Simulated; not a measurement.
Stackings of close-packed layers of LiBr (capitals for Li, lower case for the other element), each relaxed to a stress under 0.05 GPa; energies count from the stacking AcBaCb (Fm-3m).

Level of theory: DFT PBE, scalar-relativistic, plane waves, PAW.

Cutoff 420 eV, Gaussian smearing of 0.02 eV, energies at zero smearing, symmetry of each start kept, no spin polarisation.

Question: Order these by excess energy, lowest first.
A. AcBcAbCb
B. AcBaCbAbCaBc
C. AcBcAbCaBcAcBc
D. AcBc
E. AbAc
F. AcBaCbAcBcAbCb

Answer: E (8.1 meV/atom), F (29.2 meV/atom), B (34.0 meV/atom), A (50.7 meV/atom), C (58.3 meV/atom), D (100.8 meV/atom).

| start | atoms | k mesh | excess energy (meV/atom) | spacing of like layers (Å) | a (Å) | gap on the mesh (eV) |
| --- | --- | --- | --- | --- | --- | --- |
| AbAc | 4 | 9×9×6 | 8.1 | 3.229 | 3.862 | 4.89 |
| AcBc | 4 | 9×9×6 | 100.8 | 3.519 | 3.818 | 3.92 |
| AcBcAbCb | 8 | 9×9×3 | 50.7 | 3.355 | 3.855 | 4.43 |
| AcBaCbAbCaBc | 12 | 9×9×2 | 34.0 | 3.299 | 3.869 | 4.55 |
| AcBaCbAcBcAbCb | 14 | 9×9×2 | 29.2 | 3.283 | 3.873 | 4.55 |
| AcBcAbCaBcAcBc | 14 | 9×9×2 | 58.3 | 3.380 | 3.849 | 4.23 |

The rule behind the order, tried on AcBcAbCb: A straight line of excess energy against the share of capital letters between two alike capitals (those atoms sit in trigonal prisms, the others in octahedra) through the other rows but AbAc gives 50.8 meV/atom at 50 %.

An odd mesh misses points on the zone edge, so a gap read on it can be too wide.

Cost: 6 runs of about 9.8 core-minutes in all, on Arm Neoverse V1 (shared hosts).